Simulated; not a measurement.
## Computed properties of CuLaS2 (ordering on rocksalt)

All numbers come from an electronic-structure code. Simulation only: non-magnetic, and no claim that this is the phase found in nature.

CuLaS2 as one 4-atom ordering (R-3m) on the rocksalt lattice, relaxed with r2SCAN. The symmetry is R-3m (No. 166, trigonal); a = 4.132 Å, c = 17.109 Å in the conventional setting, 21.08 Å³ an atom. Cu is surrounded by 6 S at 2.70 Å; La is surrounded by 6 S at 2.87 Å; S is surrounded by 3 Cu at 2.70 Å and 3 La at 2.87 Å.

```
Cu La S
1.0
     2.06599    1.19280    5.70306
    -2.06599    1.19280    5.70306
     0.00000   -2.38560    5.70306
Cu La S
1 1 2
Cartesian
  2.0660 1.1928 5.7031
  0.0000 0.0000 8.5546
  0.0000 0.0000 4.4426
  0.0000 0.0000 12.6666
```

Gaps on the r2SCAN cell, each the least over its mesh and the special points:
```
  level  k mesh  gap (eV)      kind            edges  least direct gap (eV)
    LDA   8×8×8      1.40  indirect  T–H₂ (0.82) → F                   1.73
    PBE   8×8×8      1.46  indirect  T–H₂ (0.82) → F                   1.77
PBE+SOC   8×8×8      1.45  indirect  T–H₂ (0.82) → F                   1.76
 r2SCAN   8×8×8      1.66  indirect  T–H₂ (0.82) → F                   2.01
```
PBE: smearing of 0.02 eV; the others have fixed occupations.
Wave cutoffs: 420 eV, 500 eV (r2SCAN).
Points off the special ones are mesh points or PBE's searched band edges, reused at the other levels.

With r2SCAN the valence top lies at T–H₂ (0.82 of the way from T) and the conduction bottom at F, 1.66 eV higher; the smallest vertical gap, at k = (1/8, -1/2, -1/2), is 2.01 eV. Spin-orbit coupling changes the PBE gap by -0.01 eV, to 1.45 eV.

For gaps to 0.1 eV, spin-orbit coupling (up to 0.01 eV here) can be left out. All these functionals give a gap of the same kind, indirect.

r2SCAN (ground state on 6×6×6): The electronic dielectric tensor ε∞ is 8.62 along x and y, 7.83 along z. Born charges, averaged over directions: Cu +1.34, La +4.33, S -2.84 e. PBE (ground state on 6×6×6): ε∞: 9.81 along x and y, 8.86 along z. Born charges, averaged over directions: Cu +1.37, La +4.36, S -2.87 e.

On the PBEsol cell (a = 4.092 Å, c = 16.484 Å), with PBEsol: 2 optical levels at Γ are imaginary (99i, 62i cm⁻¹, printed negative). By the program's warning the force constants, and with them frequencies and ε⁰, aren't converged on this mesh, so whether the cell is unstable needs a finer one. The clamped-ion dielectric constant comes out as 10.83 along x and y, 9.63 along z. Born charges, averaged over directions: Cu +1.34, La +4.46, S -2.90 e.

Only the levels marked +SOC include spin-orbit coupling.

Coordinates of k points refer to the reciprocal vectors of the primitive cell of the runs.

Cost: 10 timed runs behind this took 5.1 s to 5.3 min of wall time each (median 24 s), on 2 threads (processor not recorded). Among them: LDA single point (4 atoms), 5.1 s; PBE band structure (4 atoms), 6.5 s; PBEsol relaxation (4 atoms), 13 s; PBE relaxation (4 atoms), 19 s; r2SCAN relaxation (4 atoms), 29 s; PBEsol phonon run, 2.2 min. The times give a sense of scale, and aren't a controlled comparison. The program was a development build.
